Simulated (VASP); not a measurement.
ZrGe2, 3 atoms in the cell. The structure is hexagonal, space group P6/mmm (No. 191). The conventional cell has a = 3.894 Å, b = 3.894 Å, c = 4.216 Å, α = 90.00°, β = 90.00°, γ = 120.00°. Around Zr (site symmetry 6/mmm) lie 12 Ge at 3.08 Å. Ge (site symmetry -6m2) has 3 Ge at 2.25 Å as nearest neighbours. The cell comes from a database or a generator and needn't be the stable form of this composition.

```yaml
Program: VASP 6.6.1
Task: relaxation of cell and atoms
Functional: PBEsol
Potentials_or_basis: VASP PAW PBE potentials, release 64 (Zr_sv, Ge_d)
Cutoff: 600 eV
k_mesh: 10 × 10 × 8
Occupations: gaussian, width 0.05 eV
Spin: no spin polarisation
Dipole_correction: no
Further_INCAR_settings: ALGO = Fast; EDIFF = 1e-06; IBRION = 2; EDIFFG = -0.01; NSW = 80; ISIF = 3
```

Potentials or basis: VASP PAW PBE potentials, release 64 (Zr_sv, Ge_d).

Run with:

```bash
$ cat potpaw_PBE.64/Zr_sv/POTCAR potpaw_PBE.64/Ge_d/POTCAR > POTCAR
$ mpirun -np 1 vasp_std > vasp.out
```

Hardware: 1 thread of Intel(R) Xeon(R) 6975P-C (Granite Rapids), on a shared host.

Q: How long does it take, and how much memory?

A: Run time: 35 min on 1 thread of Intel(R) Xeon(R) 6975P-C (Granite Rapids), on a shared host, peak memory 0.29 GiB. Counts: scf iterations 752, k points 70, ion steps 18.
